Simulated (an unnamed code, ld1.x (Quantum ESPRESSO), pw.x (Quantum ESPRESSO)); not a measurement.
Equation-of-state test of one TM potential (Be)

- Element: beryllium
- Generator: ld1.x (Quantum ESPRESSO) 7.5
- Type: norm-conserving Troullier–Martins (Kleinman–Bylander form)
- Functional: PBE
- Relativity: scalar-relativistic
- Frozen core: [He]
- Valence charge: 2
- Reference configuration: 2s2 2p0
- Partial waves: 2s (bound): rc 2.00 bohr; 2p (bound, empty): rc 4.15 bohr; 3d channel at 0.35 Ry: rc 4.10 bohr
- Local potential: all-electron potential smoothed inside 1.55 bohr (lloc = -2)
- Core correction: none

Crystal test: bcc Be in pw.x 7.5, no spin, 18³ k-points, Fermi–Dirac smearing 0.01 Ry, cutoffs 35/140 Ry. The reference is all-electron LAPW (unnamed code) with the same functional, mesh and smearing; V0 and B0 come from Birch–Murnaghan fits to the pressures at five volumes. Errors are pseudo minus all-electron; Δ is the rms difference of the E(V) curves that follow from these fits, minima aligned, over ±6 % about the mean V0. Mesh and smearing are coarse, so the numbers serve the comparison and aren't converged zero-temperature values; the lattice is a test structure that the element need not adopt.

All-electron: a0 = 2.501 Å (V0 = 7.82 Å³/atom), B0 = 122.0 GPa.

Problem. How far does the potential miss the all-electron equation of state?

Solution. mean pressure error (GPa): -52.27. The pressure does not cross zero within the volumes sampled, so no fit is given. The largest radius (4.15 bohr) exceeds half the bond length (2.05 bohr), so the spheres overlap, which is one possible source of error among others. This is a poor potential for the solid. The pseudo pressure rises with volume over the whole range, a mechanical instability.

| V (Å³/atom) | P all-electron (GPa) | P pseudo (GPa) |
| --- | --- | --- |
| 7.430 | 6.89 | -55.13 |
| 7.625 | 3.27 | -53.40 |
| 7.821 | 0.04 | -51.78 |
| 8.017 | -2.85 | -50.26 |
| 8.212 | -5.43 | -48.85 |

Problem. At the middle volume, how do free energy and pressure move when the wave cutoff is lowered (ecutrho kept at four times it)?

Solution.

```tsv
cutoff (Ry)	shift of F (meV/atom)	shift of P (GPa)
16	+7.1	+0.04
21	+5.6	+0.02
28	+1.9	-0.09
```

The run at the middle volume (195 k-points, 5 iterations) took about 1.4 s on one core of a shared host (AMD EPYC 9R45, 192 threads, 1484 GiB, load 18).
